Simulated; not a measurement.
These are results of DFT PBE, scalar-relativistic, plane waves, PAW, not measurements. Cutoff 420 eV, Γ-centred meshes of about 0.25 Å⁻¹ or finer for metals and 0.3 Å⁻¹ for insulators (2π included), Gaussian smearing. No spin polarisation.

This relaxed Li4Si cell comes from a structure search over trial cells.

Space group I4/m (No. 87). a = 5.962 Å, b = 5.962 Å, c = 4.292 Å, α = 90.00°, β = 90.00°, γ = 90.00°
| atom | site | symmetry | x | y | z |
| --- | --- | --- | --- | --- | --- |
| Li | 8h | m.. | 0.2208 | 0.3853 | 0.0000 |
| Si | 2a | 4/m.. | 0.0000 | 0.0000 | 0.0000 |

Question: Is this structure dynamically stable?

Answer: As far as tested, yes. The phonons on a 2×2×2 q mesh of the computed 5-atom cell show no imaginary mode. (Phonon run: 10×10×10 k mesh, Gaussian smearing of 0.10 eV.) After random moves of the atoms it relaxes back. The optical modes at Γ run from 234 to 431 cm⁻¹, and the highest mode on the mesh lies at 433 cm⁻¹. Around Li lie 2 Li at 2.54 Å, 3 Si at 2.65–2.80 Å, 2 Li at 2.71 Å and 5 Li at 2.97–3.00 Å; Si has 12 Li at 2.65–2.80 Å. The phonon run warned that its eigensolver hadn't fully converged.

Phonons of metals hang on the k mesh and the smearing.

Wall time of the runs, where recorded: PBE cell relaxation (5 atoms), 45 s on one thread; PBE phonon run, 5.6 min on 3 threads. They ran on Intel Xeon Platinum 8259CL (Skylake/Cascade Lake). This isn't a like-for-like benchmark. The hosts were shared, and the program was a development build.
